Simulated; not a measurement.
Theory: DFT PBE, scalar-relativistic, plane waves, PAW. Settings: cutoff 420 eV, Γ-centred meshes spaced at most about 0.3 Å⁻¹, and about 0.25 Å⁻¹ or finer for metals (2π included), Gaussian smearing. No spin polarisation.

These are static total energies at zero pressure.

Two relaxed structures of ZrF:

1.

```cif
data_structure
_symmetry_space_group_name_H-M 'Cmmm'
_symmetry_Int_Tables_number 65
_cell_length_a 2.7376
_cell_length_b 6.1136
_cell_length_c 3.8904
_cell_angle_alpha 90.000
_cell_angle_beta 90.000
_cell_angle_gamma 90.000
_cell_volume 65.11
loop_
_atom_site_label
_atom_site_type_symbol
_atom_site_symmetry_multiplicity
_atom_site_Wyckoff_symbol
_atom_site_fract_x
_atom_site_fract_y
_atom_site_fract_z
_atom_site_occupancy
Zr1 Zr 2 c 0.50000 0.00000 0.50000 1
F1 F 2 a 0.00000 0.00000 0.00000 1
```

2.

```cif
data_structure
_symmetry_space_group_name_H-M 'P4_2/mmc'
_symmetry_Int_Tables_number 131
_cell_length_a 3.7821
_cell_length_b 3.7821
_cell_length_c 4.6167
_cell_angle_alpha 90.000
_cell_angle_beta 90.000
_cell_angle_gamma 90.000
_cell_volume 66.04
loop_
_atom_site_label
_atom_site_type_symbol
_atom_site_symmetry_multiplicity
_atom_site_Wyckoff_symbol
_atom_site_fract_x
_atom_site_fract_y
_atom_site_fract_z
_atom_site_occupancy
Zr1 Zr 2 c 0.00000 0.50000 0.00000 1
F1 F 2 f 0.50000 0.50000 0.25000 1
```

Problem. Which form is favoured at zero pressure, and by what margin per atom?

Solution. Cell 2 is lower, by 158 meV/atom. Cell 1 has space group Cmmm (No. 65), 16.3 Å³/atom and no gap on its mesh; cell 2 has the cooperite type, space group P4_2/mmc (No. 131), 16.5 Å³/atom and no gap. In cell 1, Zr is surrounded by 4 F at 2.38 Å and 2 Zr at 2.74 Å; around F lie 4 Zr at 2.38 Å and 2 F at 2.74 Å. In cell 2, Zr is surrounded by 4 F at 2.22 Å; around F lie 4 Zr at 2.22 Å and 2 F at 2.31 Å. Both come from invented guesses. The lowest form computed isn't among them: it has the litharge type, space group P4/nmm (No. 129), 15.6 Å³/atom and lies 0.34 eV/atom below the best shown.

In Cmmm an odd number of electrons in the primitive cell allows no gap without spin; a larger cell or a magnetic state could open one. A magnetic state wasn't ruled out in cells without spin, among them Cmmm. Cells relaxed within their symmetry can be saddle points. Some types were kept out of the candidates beforehand, so the set may lack a known form.

The cooperite-type cell wins by 158 meV/atom although the two volumes are nearly equal, so packing density alone doesn't explain the order. The likelier reason is the Zr–F bonding: its contacts are 2.22 Å, against a stretched 2.38 Å in Cmmm, which suggests stronger electrostatic attraction and better covalent overlap. This gain apparently outweighs the repulsion between fluorides only 2.31 Å apart, a contact far too long for an F–F bond and uncomfortably short for closed-shell anions.

Formally monovalent Zr keeps three valence electrons, which are available for metal–metal bonding. The 2.74 Å Zr–Zr contacts in Cmmm allow such overlap, but they are shorter than those in elemental zirconium and probably carry a repulsive cost as well.

The litharge-type form, a further 0.34 eV/atom down, shows that the cooperite type is merely the better of two unfavourable arrangements. Even that lower energy doesn't establish that ZrF can be made, since disproportionation into zirconium metal and a higher fluoride is not tested.
